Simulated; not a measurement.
## Guessed and relaxed cells of GaCo

A trial structure of GaCo was built thus: species swapped into a database cell of TiRe (Pm-3m, No. 221), with Co on the Ti sites and Ga on the Re sites. Lengths were set from tabulated atomic sizes, so they are only a guess.

start:

Space group Pm-3m (No. 221). a = 3.035 Å, b = 3.035 Å, c = 3.035 Å, α = 90.00°, β = 90.00°, γ = 90.00°
```tsv
atom	site	symmetry	x	y	z
Ga	1a	m-3m	0.0000	0.0000	0.0000
Co	1b	m-3m	0.5000	0.5000	0.5000
```

The calculation used DFT PBE, scalar-relativistic, plane waves, PAW. Cutoff 420 eV, Gaussian smearing, Γ-centred meshes. Cell and atoms relax first on a coarse mesh, the cell is then made exact in the group found at 0.06 to 0.08 Å, and last on a converged mesh; the steps can't lower the symmetry of their start. Collinear spin, starting moments Co 3.0 μB.

end:

Space group Pm-3m (No. 221). a = 2.882 Å, b = 2.882 Å, c = 2.882 Å, α = 90.00°, β = 90.00°, γ = 90.00°
```json
{"atom": "Ga", "site": "1a", "symmetry": "m-3m", "x": "0.0000", "y": "0.0000", "z": "0.0000"}
{"atom": "Co", "site": "1b", "symmetry": "m-3m", "x": "0.5000", "y": "0.5000", "z": "0.5000"}
```

The symmetry stays Pm-3m (No. 221). The end has the caesium chloride type. The volume per atom shrinks by 14.4 %, from 14.0 to 12.0 Å³. The shortest distance goes from 2.63 Å (Ga–Co) to 2.50 Å (Ga–Co).

For GaCo, the volume per atom is 11.97 Å³ and the density is 8.93 g/cm³. The formation energy is −0.25 eV/atom, the gap on the 16×16×16 mesh of the 2-atom cell is 0 eV (a metal) and the net moment per atom is 0.03 μB. The moment by site is all under 0.1 μB.

The zero of energy is the elements' standard structures at the same level; no fitted shifts are applied. Whether it is stable depends on the other phases of the system, which aren't compared here.

The last run used collinear spin and Gaussian smearing of 0.10 eV. The magnetic state reached may not be the lowest. A structure relaxed within its symmetry needn't be a true minimum. Site moments count only spheres around the atoms; the net moment includes the space between them.

Cost: of two of the runs behind this (PBE cell relaxation; inputs of 2 atoms), the shorter took 12 s of wall time and the longer 41 s, on one thread of Arm Neoverse V1. Launch command: `dft run input.yaml --threads 1 --pin off --max-ram 2560MiB --backend cpu --events-out ev --progress --plain --runs-dir out`. The hosts were shared, and the program was a development build.
